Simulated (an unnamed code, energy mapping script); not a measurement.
# MnO in a distorted rock-salt structure: J from the energies of magnetic orders (trigonal shear strain -2 %)

Wanted: the magnetic order of MnO in a distorted rock-salt structure, its couplings and an estimate of its ordering temperature, by r²SCAN+U (1.4 eV).

Calculated with the unnamed code; r²SCAN with U = 1.4 eV on Mn d, ortho-atomic projectors; plane waves, U on orthogonalised atomic orbitals unless named otherwise, collinear spin, no spin–orbit coupling.

### 1. Starting point

Symmetry: R-3m, No. 166, trigonal system. Conventional cell: a = 3.280 Å, b = 3.280 Å, c = 7.562 Å, α = 90.00°, β = 90.00°, γ = 120.00°. Nearest to Mn lie 6 O at 2.27 Å. O has 6 Mn at 2.27 Å nearest. rocksalt prototype, lattice guessed from radii. Farther neighbours and most contacts between anions are not listed.

Coordinates:

```cif
data_structure
_symmetry_space_group_name_H-M 'R-3m:H'
_symmetry_Int_Tables_number 166
_cell_length_a 3.2802
_cell_length_b 3.2802
_cell_length_c 7.5623
_cell_angle_alpha 90.000
_cell_angle_beta 90.000
_cell_angle_gamma 120.000
_cell_volume 70.47
loop_
_atom_site_label
_atom_site_type_symbol
_atom_site_symmetry_multiplicity
_atom_site_Wyckoff_symbol
_atom_site_fract_x
_atom_site_fract_y
_atom_site_fract_z
_atom_site_occupancy
Mn1 Mn 3 a 0.00000 0.00000 0.00000 1
O1 O 3 b 0.33333 0.66667 0.16667 1
```

This cell was built for the study (rocksalt prototype, lattice guessed from radii), not taken from an experiment; the compound need not form in this structure.

The parent cell was relaxed beforehand in the unnamed code under PBE with U = 4.6 eV on Mn d, ortho-atomic projectors, from parallel moments.

This cell differs from the relaxed one by: trigonal shear strain -2 %. Atoms follow the cell and are not relaxed.

A Hubbard U penalises fractional filling of the shell. It raises the cost of virtual hops to the neighbours, so couplings that rest on such hops usually weaken.

### 2. A run to fix the orbital filling

A corrected shell can settle in several orbital fillings. One parallel run, with an occupation width a fifth wider than the orders use, therefore is to supply the occupation matrices. All orders start from them.

Contents of input.yaml:

```yaml
crystal:
  lattice:
    - [-0.0909599073, 2.2285177283, 2.2285177283]
    - [2.2285177283, -0.0909599073, 2.2285177283]
    - [2.2285177283, 2.2285177283, -0.0909599073]
  atoms:
    - { symbol: Mn, position: [0.0, 0.0, 0.0], spin: 4.5 }
    - { symbol: O, position: [0.5, 0.5, 0.5] }
magnetization:
  spin_polarized: true
kpoints:
  mp_grid: { grid: [13, 13, 13] }
hamiltonian:
  xc: r2scan
  hubbard:
    sites: [{ species: Mn, l: d, u_eff: 1.4 }]
    projectors: ortho-atomic
scf:
  occupations: { method: fermi_dirac, width: 0.036 }
output:
  eigenvalues: true
```

The run is started by

```console
$ dft run input.yaml --threads 4 --pin off --max-ram 8192MiB --backend cpu --events-out ev --progress --plain --runs-dir out
```

Numbers of over 12 decimals in the logs are rounded to 6 here.

The log of the run:

```text
Engine: dft, aarch64-unknown-linux-gnu
Pseudopotentials: kind: paw
Pseudopotential: Mn, paw, valence charge 15, recommended cutoff 500 eV (meta_gga), Mn.paw
Pseudopotential: O, paw, valence charge 6, recommended cutoff 500 eV (meta_gga), O.paw
Functional definition: r2SCAN
  parameter k0 = 0.174
  parameter k1 = 0.065
  parameter a1 = 4.9479
  exchange = r2scan_x(k0 = k0, k1 = k1, a1 = a1)
  correlation = r2scan_c
Crystal: 2 atoms, lattice volume = 23.489 Å³
Basis set: ecut = 500 eV, 585 PW (Γ), exchange–correlation on 96×96×96 points (64 copies of the dense FFT grid, shifted against one another)
Bands: 17, of which v1, the nominal top of the filled ones, is band 11 counted from 1 (10 counted from 0)
Symmetry: 12 space group operations
Space group: R-3m (ITA 166), of the structure as read, at distance tolerance 2.9e-5 Å
Magnetic group: BNS 166.97 (UNI 1327), of the structure as read, at distance tolerance 2.9e-5 Å
k-points: 231 of 2197
Non-local potential: Mn, projectors of the file, l = 0: 3, l = 1: 2, l = 2: 3, l = 3: 1
Non-local potential: O, projectors of the file, l = 0: 2, l = 1: 2, l = 2: 1
PAW form: soft (Blöchl's): semilocal exchange-correlation on the pseudo side does not see the compensation charge
PAW frozen core: Mn, regenerated for the run's functional (the file was generated under x = pbe(κ = 0.804, μ = 0.219515), c = pbe(β = 0.066725))
PAW frozen core: O, regenerated for the run's functional (the file was generated under x = pbe(κ = 0.804, μ = 0.219515), c = pbe(β = 0.066725))
PAW one-centre angular grid: Mn, 590 points (default); XC on 160 Gauss nodes
PAW one-centre angular grid: O, 302 points (default); XC on 160 Gauss nodes
Initial density: superposition of atomic densities (chi_scale 0.1, normalization cell, long waves kept (reshape's long-wave potential 0.00 eV rms))
Starting moments: Σ|m| = 4.5 μB on 1 of 2 sites
Initial wavefunctions: pseudopotential atomic-orbital guess
Functional: x = r2scan, c = r2scan; τ floored in thin density (d = 2e-4 eV/Å³)
SCF iter   1: F=—  HF=-4473.448227 eV  |F-HF|=—  |Δ(HF+E_count)|=         —  Δρ=1.14e-1 (↑1.14e-1 ↓8.81e-2)  dr2=7.06e0  dr2_τ=4.49e-2  dr2_m=2.73e-1  M=4.868 μB ∫|m|=4.868 μB  β_m=1.00  ethr=3.10e-3  ⟨swp⟩=3.9  Hψ=32464  notcnv=0
preconditioner: auto → none  [metal: Δε(μ)=0.001 eV  Ē_g=13.640 eV  σ=0.036 eV  W_gap=0.01  n_scr=8 (ndim 8)  ℏωp=27.6 eV  f_vac=0.000  D(μ)=0.73/eV (n_scr^D=6)  sad-step TF]
SCF iter   2: F=—  HF=-4472.983511 eV  |F-HF|=—  |Δ(HF+E_count)|=   4.65e-1  Δρ=6.23e-2 (↑6.23e-2 ↓1.98e-2)  dr2=1.14e0  dr2_τ=3.06e-2  dr2_m=1.63e-1  M=5.000 μB ∫|m|=5.000 μB  β_m=1.00  ethr=3.10e-3  ⟨swp⟩=2.4  Hψ=18714  notcnv=0  defer=761  κ⁻¹=1.0e0(r=1)
[...]
SCF iter   8: F=—  HF=-4473.338653 eV  |F-HF|=—  |Δ(HF+E_count)|=   9.18e-3  Δρ=1.44e-4 (↑1.10e-4 ↓1.44e-4)  dr2=4.91e-6  dr2_τ=4.32e-7  dr2_m=1.23e-6  M=5.000 μB ∫|m|=5.000 μB  β_m=1.20  ethr=3.15e-7  ⟨swp⟩=2.0  Hψ=13144  notcnv=0  defer=759  κ⁻¹=5.9e-2(r=3)
SCF iter   9: F=—  HF=-4473.339232 eV  |F-HF|=—  |Δ(HF+E_count)|=   5.79e-4  Δρ=3.43e-5 (↑3.43e-5 ↓3.37e-5)  dr2=2.25e-7  dr2_τ=2.97e-8  dr2_m=9.23e-9  M=5.000 μB ∫|m|=5.000 μB  β_m=1.20  ethr=2.34e-8  ⟨swp⟩=2.1  Hψ=12002  notcnv=0  defer=759  κ⁻¹=2.5e-3(r=4)
SCF iter  10: F=—  HF=-4473.339229 eV  |F-HF|=—  |Δ(HF+E_count)|=   2.84e-6  Δρ=2.91e-5 (↑2.91e-5 ↓2.24e-5)  dr2=1.27e-7  dr2_τ=1.47e-8  dr2_m=7.81e-9  M=5.000 μB ∫|m|=5.000 μB  β_m=1.20  ethr=4.76e-10  ⟨swp⟩=6.0  Hψ=34201  notcnv=0  κ⁻¹=6.4e-5(r=5)
SCF iter  11: F=-4473.339229 eV  HF=-4473.339229 eV  |F-HF|=1.34e-7  |Δ(HF+E_count)|=   5.15e-8  Δρ=8.45e-6 (↑6.91e-6 ↓8.45e-6)  dr2=1.57e-8  dr2_τ=7.10e-10  dr2_m=4.08e-10  M=5.000 μB ∫|m|=5.000 μB  ethr=4.76e-10  ⟨swp⟩=4.5  Hψ=24763  notcnv=0
SCF 1 converged in 11 iterations: F = -4473.339229 eV  dr2 = 1.57e-8
[...]
this state was not tested for a lower state beside it, because the mixer in use, unlike msr1, does not test its closes by its own steps (another_mixer; see scf.mixing.algorithm and scf.lower_state_search)
SCF converged after 11 iterations
Magnetization: 5.0000 μB (13.0000 up, 8.0000 down)
Absolute magnetization: 5.0000 μB (∫|ρ↑−ρ↓|, with the PAW one-centre terms)
Spin contamination: 0.0053 ħ² per cell (⟨S²⟩ above its minimum at these occupations)
Per-site moments (μB) at R_I (Å): [(4.345505, 0.938399), (0.200791, 0.938399)]
Free energy (F): -4473.339229 eV
Harris-Foulkes:  -4473.339229 eV  (|F-HF|=1.34e-7)
Internal energy: -4473.339166 eV  (E = F + TS)
E sigma→0 (E₀):  -4473.339198 eV
Entropy (-TS):   -0.000063 eV (-0.032 meV/atom)
Fermi energy:    11.632630 eV
--- Per-component energies (eV) ---
  E_band       = -295.602034
  E_kinetic    = 473.023974
  E_local      = -2312.299451  (includes V_loc(G=0)·N_el)
  E_nonlocal   = 305.496369
  E_hartree    = 926.230396
  E_xc         = -179.660002
  E_vxc        = -261.913968  (∫ρ·V_xc dr)
  E_hubbard    = 0.193157  (on-site DFT+U / exact-exchange correction)
  E_vhub       = -3.303140  (the Hubbard potential's part of the band-sum identity)
  E_paw        = -1480.021721  (= ΣΔE_a)
  E_vpaw       = -366.634739  (= ΣTr[D̂ρ^β])
  E_aug_tail   = 0.000978  (compensation charges beyond the density's cutoff)
  E_vtau       = 17.571643  (kinetic-family band-sum trace: ∫τ·v_τ [+ j·A + Jᵃ·Aᵃ] dr)
  E_ewald      = -2205.987883
  E_core_change = -0.314984  (= ΣΔE_core)
  E_smearing   = -0.000063  (= −TS)
  E_closure    = 0.000000  (closes the sum)
  Σ components = -4473.339229   (vs F -4473.339229, Δ=0.00e0)
--- Band table (eV; the first three rows and the last of 462) ---
  k-point 0 ↑: bands = [... 7 lower, 7.7755, 8.1466, 8.1466, 8.4766, 8.4766, 8.7949, 11.6265, 26.4493, ... 2 higher]
  k-point 1 ↑: bands = [... 7 lower, 7.6752, 7.8490, 7.8771, 8.4070, 9.0029, 9.1722, 12.0628, 25.4810, ... 2 higher]
  k-point 2 ↑: bands = [... 7 lower, 7.1865, 7.8685, 7.9254, 8.4049, 9.6749, 9.7662, 13.0047, 23.8888, ... 2 higher]
  k-point 230 ↓: bands = [... 7 lower, 7.5892, 15.6364, 15.7314, 15.9010, 16.7727, 17.2175, 17.7038, 22.7311, ... 2 higher]
Occupation matrices written to <dir>
```

Elapsed: 7.1 s, on 4 threads of Arm Neoverse V1, shared host; peak memory 0.53 GiB; 25 s of CPU time.

This step gave:

```yaml
final_state: ferromagnetic
electrons_in_the_corrected_shells: 5.271 e
largest_moment: 4.346 μB
```

### 3. Parallel start in cell A (4 atoms)

The parallel order is the zero of energy for this cell and mesh.

Contents of input.yaml:

```yaml
crystal:
  lattice:
    - [0.0909599073, -2.2285177283, -2.2285177283]
    - [0.0, 2.3194776356, -2.3194776356]
    - [4.5479953638, -0.0909599073, -0.0909599073]
  atoms:
    - { symbol: Mn, position: [0.5, 0.5, 0.5], spin: 4.5 }
    - { symbol: Mn, position: [0.0, 0.0, 0.0], spin: 4.5 }
    - { symbol: O, position: [0.5, 0.5, 0.0] }
    - { symbol: O, position: [0.0, 0.0, 0.5] }
magnetization:
  spin_polarized: true
kpoints:
  mp_grid: { grid: [11, 11, 8] }
hamiltonian:
  xc: r2scan
  hubbard:
    sites:
      - { species: Mn, l: d, u_eff: 1.4 }
      - { site: 0, l: d, u_eff: 1.4, starting_ns: [{ spin: up, occupation_matrix: mn1_major }, { spin: down, occupation_matrix: mn1_minor }] }
      - { site: 1, l: d, u_eff: 1.4, starting_ns: [{ spin: up, occupation_matrix: mn1_major }, { spin: down, occupation_matrix: mn1_minor }] }
    projectors: ortho-atomic
    occupation_matrices:
      mn1_major:
        matrix:
          - [0.995, 0.0, 0.0, 0.0, 0.0]
          - [0.0, 0.999, 0.0, 0.0, 0.0]
          - [0.0, 0.0, 0.999, 0.0, 0.0]
          - [0.0, 0.0, 0.0, 0.995, 0.0]
          - [0.0, 0.0, 0.0, 0.0, 0.999]
      mn1_minor:
        matrix:
          - [0.094, 0.001, 0.001, 0.0, 0.001]
          - [0.001, 0.032, 0.0, 0.001, 0.0]
          - [0.001, 0.0, 0.032, -0.001, 0.0]
          - [0.0, 0.001, -0.001, 0.094, 0.0]
          - [0.001, 0.0, 0.0, 0.0, 0.032]
scf:
  occupations: { method: fermi_dirac, width: 0.03 }
output:
  eigenvalues: true
```

The log of the run:

```text
Warning: crystal.symmetry: narrowed to the stabiliser of the occupation matrices — unitary ops 8 → 4; lowered by the specified shells (site 0, l: d), (site 1, l: d); largest admitted image defect 4.4e-16, smallest excluded 6.3e-4 — at a rounding scale rather than a splitting's, so precision (not physics) most likely lowered the group: (i) a fixed point transcribed at too few decimals — re-emit the block at full precision (to 7 decimals or more, rounded to nearest) from a symmetrised source (a converged report's `n_mat` / `n_mat_spinor`) (of a frozen-density pass: in the run whose state it reads); [rest of the remark cut]
[...]
Crystal: 4 atoms, lattice volume = 46.979 Å³
Basis set: ecut = 500 eV, 1187 PW (Γ), exchange–correlation on 96×96×144 points (64 copies of the dense FFT grid, shifted against one another)
Bands: 31, of which v1, the nominal top of the filled ones, is band 21 counted from 1 (20 counted from 0)
Symmetry: 4 space group operations
k-points: 485 of 968
[...]
Starting moments: Σ|m| = 9 μB on 2 of 4 sites
[...]
SCF iter   1: F=—  HF=-8946.931238 eV  |F-HF|=—  |Δ(HF+E_count)|=         —  Δρ=1.14e-1 (↑1.14e-1 ↓8.87e-2)  dr2=1.42e1  dr2_τ=9.07e-2  dr2_m=5.48e-1  M=9.745 μB ∫|m|=9.745 μB  β_m=1.00  ethr=3.10e-3  ⟨swp⟩=4.8  Hψ=103630  notcnv=0
[...]
spin=Collinear: Kerker preconditioning applied to the charge; magnetization (m = ρ↑ − ρ↓) channel mixes plain (no charge-response kernel on spin).
SCF iter   2: F=—  HF=-8945.977294 eV  |F-HF|=—  |Δ(HF+E_count)|=   9.54e-1  Δρ=6.24e-2 (↑6.24e-2 ↓1.95e-2)  dr2=2.26e0  dr2_τ=6.11e-2  dr2_m=3.31e-1  M=10.000 μB ∫|m|=10.000 μB  β_m=1.00  ethr=3.10e-3  ⟨swp⟩=2.6  Hψ=68746  notcnv=0  defer=2457  κ⁻¹=1.0e0(r=1)
[...]
SCF iter  13: F=-8946.678442 eV  HF=-8946.678442 eV  |F-HF|=1.58e-8  |Δ(HF+E_count)|=   2.60e-7  Δρ=8.89e-7 (↑8.89e-7 ↓6.75e-7)  dr2=3.64e-10  dr2_τ=2.05e-11  dr2_m=1.48e-11  M=10.000 μB ∫|m|=10.000 μB  ethr=6.25e-12  ⟨swp⟩=4.4  Hψ=81353  notcnv=0
SCF 1 converged in 13 iterations: F = -8946.678442 eV  dr2 = 3.64e-10
[...]
SCF converged after 13 iterations
Magnetization: 10.0000 μB (26.0000 up, 16.0000 down)
Absolute magnetization: 10.0000 μB (∫|ρ↑−ρ↓|, with the PAW one-centre terms)
[...]
Per-site moments (μB) at R_I (Å): [(4.345526, 0.938399), (4.345526, 0.938399), (0.200795, 0.938399), (0.200795, 0.938399)]
Free energy (F): -8946.678442 eV
[...]
Internal energy: -8946.678353 eV  (E = F + TS)
E sigma→0 (E₀):  -8946.678398 eV
Entropy (-TS):   -0.000089 eV (-0.022 meV/atom)
Fermi energy:    11.611721 eV
[...]
--- Specified on-site occupations, and those of the state reported ---
  electrons in the specified blocks: 10.5420 specified, 10.5415 found
  site 0 (l=d) ↓: largest change of an orbital's occupation 0.0008; electrons 0.2840 specified, 0.2837 found; spectral distance 0.0004
[...]
site 1 (l=d) ↑: largest change of an orbital's occupation 0.0004; electrons 4.9870 specified, 4.9870 found; spectral distance 0.0008
[...]
--- Band table (eV; the first three rows and the last of 970) ---
  k-point 0 ↑: bands = [... 17 lower, 8.1466, 8.1466, 8.4661, 8.4767, 8.4767, 8.6130, 8.6584, 8.7931, ... 6 higher]
  k-point 1 ↑: bands = [... 17 lower, 7.7225, 8.1496, 8.4569, 8.5935, 8.7196, 8.7281, 8.7640, 8.9255, ... 6 higher]
  k-point 2 ↑: bands = [... 17 lower, 7.6039, 8.1788, 8.4219, 8.8101, 8.8824, 8.9226, 8.9604, 9.1955, ... 6 higher]
  k-point 484 ↓: bands = [... 17 lower, 14.9276, 15.6427, 15.6437, 15.7593, 15.7758, 16.0330, 16.0632, 16.8522, ... 6 higher]
Occupation matrices written to <dir>
```

It took 68 s on 4 threads; peak memory 1.6 GiB; 4 min of CPU time.

Spin moment in the sphere by atom:

```
atom  spin moment in the sphere (μB)
 Mn1                            4.35
 Mn2                            4.35
  O3                            0.20
  O4                            0.20
```

The run ends ferromagnetic.

### 4. Compensated +− start in cell A (4 atoms)

This order reverses 4 of the 6 neighbours at 3.15 Å, 4 of the 6 neighbours at 3.28 Å and 0 of the 6 neighbours at 4.55 Å, counted for an average magnetic atom.

input.yaml, as its differences from that of step 3:

```diff
@@ -7,3 +7,3 @@
     - { symbol: Mn, position: [0.5, 0.5, 0.5], spin: 4.5 }
-    - { symbol: Mn, position: [0.0, 0.0, 0.0], spin: 4.5 }
+    - { symbol: Mn, position: [0.0, 0.0, 0.0], spin: -4.5 }
     - { symbol: O, position: [0.5, 0.5, 0.0] }
@@ -20,3 +20,3 @@
       - { site: 0, l: d, u_eff: 1.4, starting_ns: [{ spin: up, occupation_matrix: mn1_major }, { spin: down, occupation_matrix: mn1_minor }] }
-      - { site: 1, l: d, u_eff: 1.4, starting_ns: [{ spin: up, occupation_matrix: mn1_major }, { spin: down, occupation_matrix: mn1_minor }] }
+      - { site: 1, l: d, u_eff: 1.4, starting_ns: [{ spin: up, occupation_matrix: mn1_minor }, { spin: down, occupation_matrix: mn1_major }] }
     projectors: ortho-atomic
```

The log of the run:

```text
[...]
Crystal: 4 atoms, lattice volume = 46.979 Å³
Basis set: ecut = 500 eV, 1187 PW (Γ), exchange–correlation on 96×96×144 points (64 copies of the dense FFT grid, shifted against one another)
Bands: 31, of which v1, the nominal top of the filled ones, is band 21 counted from 1 (20 counted from 0)
Symmetry: 2 space group operations
k-points: 485 of 968
[...]
Starting moments: Σ|m| = 9 μB on 2 of 4 sites
[...]
SCF iter   1: F=—  HF=-8947.157083 eV  |F-HF|=—  |Δ(HF+E_count)|=         —  Δρ=1.01e-1 (↑1.01e-1 ↓1.01e-1)  dr2=1.42e1  dr2_τ=7.58e-2  dr2_m=4.23e-1  M=0.000 μB ∫|m|=9.206 μB  β_m=1.00  ethr=3.10e-3  ⟨swp⟩=4.4  Hψ=53299  notcnv=0  defer=3
[...]
SCF iter  14: F=-8946.737498 eV  HF=-8946.737498 eV  |F-HF|=8.26e-9  |Δ(HF+E_count)|=   2.12e-7  Δρ=1.96e-6 (↑1.96e-6 ↓1.96e-6)  dr2=2.16e-10  dr2_τ=9.24e-11  dr2_m=1.58e-9  M=0.000 μB ∫|m|=9.696 μB  ethr=5.42e-12  ⟨swp⟩=3.7  Hψ=36008  notcnv=0
SCF 1 converged in 14 iterations: F = -8946.737498 eV  dr2 = 2.16e-10
[...]
SCF converged after 14 iterations
Magnetization: 0.0000 μB (21.0000 up, 21.0000 down)
Absolute magnetization: 9.6965 μB (∫|ρ↑−ρ↓|, with the PAW one-centre terms)
[...]
Per-site moments (μB) at R_I (Å): [(4.337203, 0.938399), (-4.337203, 0.938399), (-0.068683, 0.938399), (0.068683, 0.938399)]
Free energy (F): -8946.737498 eV
[...]
Internal energy: -8946.737498 eV  (E = F + TS)
E sigma→0 (E₀):  -8946.737498 eV
Entropy (-TS):   -0.000000 eV (-0.000 meV/atom)
Fermi energy:    11.933461 eV
[...]
--- Specified on-site occupations, and those of the state reported ---
  electrons in the specified blocks: 10.5420 specified, 10.5293 found
[...]
--- Band table (eV; the first three rows and the last of 970) ---
  k-point 0 ↑: bands = [... 17 lower, 8.3960, 8.7009, 8.7029, 9.0243, 12.2761, 13.7373, 15.3073, 15.3477, ... 6 higher]
  k-point 1 ↑: bands = [... 17 lower, 8.2403, 8.7950, 8.9475, 9.1198, 12.6612, 13.7309, 15.3340, 15.3850, ... 6 higher]
  k-point 2 ↑: bands = [... 17 lower, 8.2679, 8.9816, 9.1338, 9.3240, 13.5131, 13.7470, 15.3656, 15.4462, ... 6 higher]
  k-point 484 ↓: bands = [... 17 lower, 8.6110, 9.1273, 9.7189, 11.1903, 14.9680, 15.3299, 15.5691, 15.9263, ... 6 higher]
Occupation matrices written to <dir>
```

The job ended after 34 s (4 threads; peak memory 1.5 GiB; 2.2 min of CPU time).

Spin moment in the sphere by atom:

```
atom  spin moment in the sphere (μB)
 Mn1                            4.34
 Mn2                           -4.34
  O3                           -0.07
  O4                            0.07
```

The run ends antiferromagnetic, 29.55 meV a magnetic atom below the parallel order of its cell.

### 5. Parallel start in cell B (4 atoms)

The parallel order again, as the reference for this cell.

This run holds the same structure in another cell (b 3.280 → 3.153 Å, c 4.550 → 5.682 Å, α 90.0 → 72.5°, β 86.7 → 72.5°, γ 90.0 → 62.7°).

Contents of input.yaml:

```yaml
crystal:
  lattice:
    - [0.0909599073, -2.2285177283, -2.2285177283]
    - [-2.2285177283, 0.0909599073, -2.2285177283]
    - [2.3194776356, 2.3194776356, -4.6389552711]
  atoms:
    - { symbol: Mn, position: [0.5, 0.5, 0.5], spin: 4.5 }
    - { symbol: Mn, position: [0.0, 0.0, 0.0], spin: 4.5 }
    - { symbol: O, position: [0.75, 0.75, 0.75] }
    - { symbol: O, position: [0.25, 0.25, 0.25] }
magnetization:
  spin_polarized: true
kpoints:
  mp_grid: { grid: [13, 13, 13] }
hamiltonian:
  xc: r2scan
  hubbard:
    sites:
      - { species: Mn, l: d, u_eff: 1.4 }
      - { site: 0, l: d, u_eff: 1.4, starting_ns: [{ spin: up, occupation_matrix: mn1_major }, { spin: down, occupation_matrix: mn1_minor }] }
      - { site: 1, l: d, u_eff: 1.4, starting_ns: [{ spin: up, occupation_matrix: mn1_major }, { spin: down, occupation_matrix: mn1_minor }] }
    projectors: ortho-atomic
    occupation_matrices:
      mn1_major:
        matrix:
          - [0.995, 0.0, 0.0, 0.0, 0.0]
          - [0.0, 0.999, 0.0, 0.0, 0.0]
          - [0.0, 0.0, 0.999, 0.0, 0.0]
          - [0.0, 0.0, 0.0, 0.995, 0.0]
          - [0.0, 0.0, 0.0, 0.0, 0.999]
      mn1_minor:
        matrix:
          - [0.094, 0.001, 0.001, 0.0, 0.001]
          - [0.001, 0.032, 0.0, 0.001, 0.0]
          - [0.001, 0.0, 0.032, -0.001, 0.0]
          - [0.0, 0.001, -0.001, 0.094, 0.0]
          - [0.001, 0.0, 0.0, 0.0, 0.032]
scf:
  occupations: { method: fermi_dirac, width: 0.03 }
output:
  eigenvalues: true
```

The log of the run:

```text
[...]
Crystal: 4 atoms, lattice volume = 46.979 Å³
Basis set: ecut = 500 eV, 1185 PW (Γ), exchange–correlation on 96×96×180 points (64 copies of the dense FFT grid, shifted against one another)
Bands: 31, of which v1, the nominal top of the filled ones, is band 21 counted from 1 (20 counted from 0)
Symmetry: 8 space group operations
[...]
k-points: 595 of 2197
[...]
k-point 0 ↑: bands = [... 17 lower, 8.1467, 8.3360, 8.4171, 8.4767, 8.4767, 8.7951, 9.1160, 11.3893, ... 6 higher]
  k-point 1 ↑: bands = [... 17 lower, 8.0291, 8.3267, 8.4084, 8.4575, 8.6805, 8.9150, 9.0962, 11.3650, ... 6 higher]
  k-point 2 ↑: bands = [... 17 lower, 7.8773, 8.2992, 8.3825, 8.4072, 9.0030, 9.0395, 9.1724, 11.2931, ... 6 higher]
  k-point 594 ↓: bands = [... 17 lower, 14.5203, 15.7845, 15.8138, 16.0662, 16.1048, 16.1132, 16.2041, 16.4992, ... 6 higher]
Occupation matrices written to <dir>
[key lines of the parts left out:]
SCF converged after 13 iterations
Magnetization: 10.0000 μB (26.0000 up, 16.0000 down)
Free energy (F): -8946.678435 eV
Fermi energy:    11.623984 eV
```

Run time: 77 s. Hardware: 4 threads; peak memory 1.9 GiB.

The run ends ferromagnetic. For each magnetic atom its energy differs from the parallel run of the first cell by 0.00 meV, an error that one common reference would have brought in.

(Continued in part 2 of 3.)

[Logs and program files are shortened in this print: banners, set-up blocks, solver, clock and traceback lines can be left out without a mark of their own.]

[Logs are printed without paths, hosts, clocks, repeated set-up lines and the standing remarks that a program may print on its own settings, such as how far it seeks lower states.]

[Hosts, paths, dates, database ids (printed as entryN), source tags and the programs' standing remarks are cut or masked in the printed files.]

[Where a cell is said to come from a database of computed structures, the database is the Materials Project.]
